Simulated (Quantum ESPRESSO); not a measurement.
# BP (F-43m): modes at Γ and the response to a field

Which modes does BP (F-43m) have at the zone centre?

Main program and level: Quantum ESPRESSO 7.5; DFT LDA, scalar-relativistic, plane waves, PseudoDojo norm-conserving pseudopotentials.

## (1) The structure

It takes space group F-43m (No. 216, cubic). The conventional cell has a = 4.538 Å, b = 4.538 Å, c = 4.538 Å, α = 90.00°, β = 90.00°, γ = 90.00°. B has 4 P at 1.97 Å nearest. P has 4 B at 1.97 Å nearest. Farther neighbours are not listed.

## (2) A first look

Before anything dear is run, a loose run with smearing shows whether this is a metal and how far the cell is from rest.

probe.in reads:

```
&CONTROL
  calculation = 'scf'
  prefix      = 'x'
  outdir      = './tmp'
  pseudo_dir  = './pseudo'
  tprnfor     = .true.
  tstress     = .true.
  verbosity   = 'high'
/
&SYSTEM
  ibrav       = 0
  nat         = 2
  ntyp        = 2
  ecutwfc     = 84.0
  occupations = 'smearing'
  smearing    = 'gaussian'
  degauss     = 0.01
/
&ELECTRONS
  conv_thr         = 1.0d-07
  mixing_beta      = 0.7
  electron_maxstep = 100
/
ATOMIC_SPECIES
 B      10.8100  B.upf
 P      30.9738  P.upf
CELL_PARAMETERS angstrom
    -2.269000000    0.000000000    2.269000000
     0.000000000    2.269000000    2.269000000
    -2.269000000    2.269000000    0.000000000
ATOMIC_POSITIONS crystal
 B      0.000000000   0.000000000   0.000000000
 P      0.250000000   0.250000000   0.250000000
K_POINTS automatic
 6 6 6 0 0 0
```

Command:

```console
$ OMP_NUM_THREADS=1 mpirun -n 4 pw.x -nk 4 -in probe.in > probe.out
```

The log of the run:

```text
[banners, grids, parts of the stress and lines that vanish by symmetry left out]
Program PWSCF v.7.5
     Message from routine setup:
     using ibrav=0 with symmetry is DISCOURAGED, use correct ibrav instead
[...]
kinetic-energy cutoff     =      84.0000  Ry
     charge density cutoff     =     336.0000  Ry
     scf convergence threshold =      1.0E-07
[...]
Exchange-correlation= SLA  PW   NOGX NOGC
                           (   1   4   0   0   0   0   0)
[...]
24 Sym. Ops. (no inversion) found
[...]
(     0          1          0      )
                  (     0          0          1      )
[...]
(  0.0000000  1.0000000  0.0000000 )
                  ( -0.0000000 -0.0000000  1.0000000 )
[...]
(     1          0         -1      )
                  (     0          0         -1      )
[...]
(  0.0000000  1.0000000  0.0000000 )
[...]
(    -1          0          1      )
                  (    -1          0          0      )
[...]
( -0.0000000 -0.0000000  1.0000000 )
                  (  0.0000000 -1.0000000 -0.0000000 )
[...]
number of k points=    16  Gaussian smearing, width (Ry)=  0.0100
[...]
End of self-consistent calculation
[...]
the Fermi energy is     9.6463 ev
!    total energy              =     -19.88983981 Ry
[...]
convergence has been achieved in   6 iterations
[...]
atom    1 type  1   force =     0.00000000   -0.00000000    0.00000000
     atom    2 type  2   force =    -0.00000000    0.00000000   -0.00000000
[...]
Total force =     0.000000     Total SCF correction =     0.000000
[...]
total   stress  (Ry/bohr**3)                   (kbar)     P=      -54.31
[...]
XML data file, charge density, pseudopotentials, collected wavefunctions

   JOB DONE.
```

Wall time 1.7 s (4 MPI ranks of Arm Neoverse V1, shared host); 6.6 s of CPU time.

This step gave:

| Property | Result |
| --- | --- |
| volume per atom | 11.68 Å³ |
| pressure | -5.431 GPa |
| gap on the k-mesh | 1.315 eV |

A gap of 1.3 eV opens on this mesh, so the crystal is taken as an insulator; the start stands at -5.4 GPa.

## (3) Relaxing the cell and atoms

The relaxation runs at a cutoff a fifth above that of the response, since stress converges more slowly with the basis than frequencies do. Forces and stress are brought to rest with tight thresholds.

relax.in reads:

```
&CONTROL
  calculation   = 'vc-relax'
  prefix        = 'x'
  outdir        = './tmp'
  pseudo_dir    = './pseudo'
  tprnfor       = .true.
  tstress       = .true.
  forc_conv_thr = 2.0d-05
  etot_conv_thr = 1.0d-07
  nstep         = 40
/
&SYSTEM
  ibrav       = 0
  nat         = 2
  ntyp        = 2
  ecutwfc     = 101
  occupations = 'fixed'
  nbnd        = 6
/
&ELECTRONS
  conv_thr         = 1.0d-11
  mixing_beta      = 0.7
  electron_maxstep = 100
/
&IONS
/
&CELL
  press_conv_thr = 0.2
/
ATOMIC_SPECIES
 B      10.8100  B.upf
 P      30.9738  P.upf
CELL_PARAMETERS angstrom
    -2.269000000    0.000000000    2.269000000
     0.000000000    2.269000000    2.269000000
    -2.269000000    2.269000000    0.000000000
ATOMIC_POSITIONS crystal
 B      0.000000000   0.000000000   0.000000000
 P      0.250000000   0.250000000   0.250000000
K_POINTS automatic
 10 10 10 0 0 0
```

Command:

```console
$ OMP_NUM_THREADS=1 mpirun -n 4 pw.x -nk 4 -in relax.in > relax.out
```

The log of the run:

```text
[banners, grids, parts of the stress and lines that vanish by symmetry left out]
[banner, memory and clock lines left out]
Program PWSCF v.7.5

[...]
kinetic-energy cutoff     =     101.0000  Ry
     charge density cutoff     =     404.0000  Ry
     scf convergence threshold =      1.0E-11
[...]
energy convergence thresh.=      1.0E-07
     force convergence thresh. =      2.0E-05
     press convergence thresh. =      2.0E-01
     Exchange-correlation= SLA  PW   NOGX NOGC
                           (   1   4   0   0   0   0   0)
[...]
24 Sym. Ops. (no inversion) found
[...]
number of k points=    47
[...]
End of self-consistent calculation
[...]
highest occupied, lowest unoccupied level (ev):     9.0220   10.2231
!    total energy              =     -19.89112472 Ry
[...]
convergence has been achieved in  10 iterations
[...]
atom    1 type  1   force =    -0.00000000    0.00000000   -0.00000000
     atom    2 type  2   force =     0.00000000   -0.00000000    0.00000000
     Total force =     0.000000     Total SCF correction =     0.000000
[...]
total   stress  (Ry/bohr**3)                   (kbar)     P=      -55.50
[...]
number of bfgs steps    =   0
[...]
CELL_PARAMETERS (angstrom)
[...]
ATOMIC_POSITIONS (crystal)
B               -0.0000000000       -0.0000000000        0.0000000000
P                0.2500000000        0.2500000000        0.2500000000
[...]
New effective cutoffs (rho, wfc):  409.23  102.91
[...]
End of self-consistent calculation
[...]
highest occupied, lowest unoccupied level (ev):     9.4088   10.5781
!    total energy              =     -19.89211472 Ry
[...]
convergence has been achieved in   7 iterations
[...]
atom    1 type  1   force =    -0.00000000   -0.00000000    0.00000000
     atom    2 type  2   force =     0.00000000    0.00000000   -0.00000000
     Total force =     0.000000     Total SCF correction =     0.000000
[...]
total   stress  (Ry/bohr**3)                   (kbar)     P=       -9.35
[...]
number of bfgs steps    =   1
[...]
CELL_PARAMETERS (angstrom)
[...]
ATOMIC_POSITIONS (crystal)
B                0.0000000000       -0.0000000000        0.0000000000
P                0.2500000000        0.2500000000        0.2500000000
[...]
New effective cutoffs (rho, wfc):  410.78  103.30
[...]
End of self-consistent calculation
[...]
highest occupied, lowest unoccupied level (ev):     9.4868   10.6497
!    total energy              =     -19.89214105 Ry
[...]
convergence has been achieved in   9 iterations
[...]
atom    1 type  1   force =     0.00000000    0.00000000   -0.00000000
     atom    2 type  2   force =    -0.00000000   -0.00000000    0.00000000
     Total force =     0.000000     Total SCF correction =     0.000000
[...]
total   stress  (Ry/bohr**3)                   (kbar)     P=        0.45
[...]
number of bfgs steps    =   2
[...]
CELL_PARAMETERS (angstrom)
[...]
ATOMIC_POSITIONS (crystal)
B               -0.0000000000       -0.0000000000        0.0000000000
P                0.2500000000        0.2500000000        0.2500000000
[...]
New effective cutoffs (rho, wfc):  410.71  103.29
[...]
End of self-consistent calculation
[...]
highest occupied, lowest unoccupied level (ev):     9.4832   10.6464
!    total energy              =     -19.89214111 Ry
[...]
convergence has been achieved in   6 iterations
[...]
atom    1 type  1   force =     0.00000000    0.00000000    0.00000000
     atom    2 type  2   force =    -0.00000000    0.00000000   -0.00000000
     Total force =     0.000000     Total SCF correction =     0.000000
[...]
total   stress  (Ry/bohr**3)                   (kbar)     P=       -0.00
[...]
bfgs converged in   4 scf cycles and   3 bfgs steps
[...]
End of BFGS Geometry Optimization
     Final enthalpy           =     -19.8921411072 Ry
     File ./tmp/x.bfgs deleted, as requested
[...]
CELL_PARAMETERS (angstrom)
[...]
ATOMIC_POSITIONS (crystal)
B               -0.0000000000       -0.0000000000        0.0000000000
P                0.2500000000        0.2500000000        0.2500000000
[...]
Final scf calculation at the relaxed structure.
[...]
kinetic-energy cutoff     =     101.0000  Ry
     charge density cutoff     =     404.0000  Ry
     scf convergence threshold =      1.0E-13
[...]
press convergence thresh. =      2.0E-01
     Exchange-correlation= SLA  PW   NOGX NOGC
                           (   1   4   0   0   0   0   0)
[...]
24 Sym. Ops. (no inversion) found
[...]
number of k points=    47
[...]
c_bands:  1 eigenvalues not converged
     c_bands:  1 eigenvalues not converged
     c_bands:  1 eigenvalues not converged
     c_bands:  1 eigenvalues not converged
     c_bands:  1 eigenvalues not converged
[...]
End of self-consistent calculation
[...]
highest occupied, lowest unoccupied level (ev):     9.4832   10.6464
!    total energy              =     -19.89213972 Ry
[...]
convergence has been achieved in  10 iterations
[...]
atom    1 type  1   force =     0.00000000    0.00000000   -0.00000000
     atom    2 type  2   force =     0.00000000   -0.00000000   -0.00000000
     Total force =     0.000000     Total SCF correction =     0.000000
[...]
total   stress  (Ry/bohr**3)                   (kbar)     P=       -0.01
[...]
XML data file, charge density, pseudopotentials, collected wavefunctions
```

Elapsed: 18 s, on 4 MPI ranks.

The steps of the relaxation:

```
step  energy less that of the first step (eV)  largest force (eV/Å)  pressure (GPa)  volume (Å³)
   1                                   0.0000                0.0000           -5.55        23.36
   2                                  -0.0135                0.0000           -0.93        22.71
   3                                  -0.0138                0.0000            0.04        22.58
   4                                  -0.0138                0.0000            0.00        22.59
   5                                  -0.0138                0.0000            0.00        22.59
```

```
conventional cell, symmetrised  before  after  change
                         a (Å)   4.538  4.487  -1.1 %
                         b (Å)   4.538  4.487  -1.1 %
                         c (Å)   4.538  4.487  -1.1 %
              volume (Å³/atom)   11.68  11.29  -3.3 %
```

The relaxed structure:

```
B P
1.0
    -2.24355    0.00000    2.24355
     0.00000    2.24355    2.24355
    -2.24355    2.24355    0.00000
B P
1 1
Direct
  0.00000 0.00000 0.00000
  0.25000 0.25000 0.25000
```

The last row of the table of steps is pw.x's closing run on a basis chosen anew for the final cell, so its energy can jump.

This step gave:

- volume per atom: 11.29 Å³
- pressure: -0.001 GPa
- gap on the k-mesh: 1.163 eV

The volume changes by -3.3 % from the cell with which this run began.

## (4) Ground state

The response is built on this ground state, so it is converged far tighter than an energy would need. With a gap, occupations are fixed, which also allows the response to an electric field.

scf.in reads:

```
&CONTROL
  calculation = 'scf'
  prefix      = 'x'
  outdir      = './tmp'
  pseudo_dir  = './pseudo'
  tprnfor     = .true.
  tstress     = .true.
/
&SYSTEM
  ibrav       = 0
  nat         = 2
  ntyp        = 2
  ecutwfc     = 84.0
  occupations = 'fixed'
  nbnd        = 6
/
&ELECTRONS
  conv_thr         = 1.0d-12
  mixing_beta      = 0.7
  electron_maxstep = 100
/
ATOMIC_SPECIES
 B      10.8100  B.upf
 P      30.9738  P.upf
CELL_PARAMETERS angstrom
    -2.243553682    0.000000000    2.243553682
     0.000000000    2.243553682    2.243553682
    -2.243553682    2.243553682    0.000000000
ATOMIC_POSITIONS crystal
 B      0.000000000   0.000000000   0.000000000
 P      0.250000000   0.250000000   0.250000000
K_POINTS automatic
 12 12 12 0 0 0
```

Command:

```console
$ OMP_NUM_THREADS=1 mpirun -n 4 pw.x -nk 4 -in scf.in > scf.out
```

The log of the run:

```text
[banners, grids, parts of the stress and lines that vanish by symmetry left out]
[banner, memory and clock lines left out]
Program PWSCF v.7.5

[...]
kinetic-energy cutoff     =      84.0000  Ry
     charge density cutoff     =     336.0000  Ry
     scf convergence threshold =      1.0E-12
[...]
Exchange-correlation= SLA  PW   NOGX NOGC
                           (   1   4   0   0   0   0   0)
[...]
24 Sym. Ops. (no inversion) found
[...]
number of k points=    72
[...]
c_bands:  1 eigenvalues not converged
[...]
End of self-consistent calculation
[...]
highest occupied, lowest unoccupied level (ev):     9.4831   10.6405
!    total energy              =     -19.89214088 Ry
[...]
convergence has been achieved in  10 iterations
[...]
atom    1 type  1   force =    -0.00000000   -0.00000000    0.00000000
     atom    2 type  2   force =     0.00000000    0.00000000   -0.00000000
     Total force =     0.000000     Total SCF correction =     0.000000
[...]
total   stress  (Ry/bohr**3)                   (kbar)     P=       -0.10
[...]
XML data file, charge density, pseudopotentials, collected wavefunctions
```

Run time: 5.5 s. Hardware: 4 MPI ranks.

Read from the output:

* pressure: -0.01 GPa
* gap on the k-mesh: 1.157 eV

The cell stands at -0.01 GPa, close enough for phonons.

[end of part 1 of 4]

[Host names and launcher messages were left out of these logs when they were recorded.]

[Logs are printed without paths, hosts, clocks, repeated set-up lines and the standing remarks that a program may print on its own settings, such as how far it seeks lower states.]

[Hosts, paths, dates, database ids (printed as entryN), source tags and the programs' standing remarks are cut or masked in the printed files.]
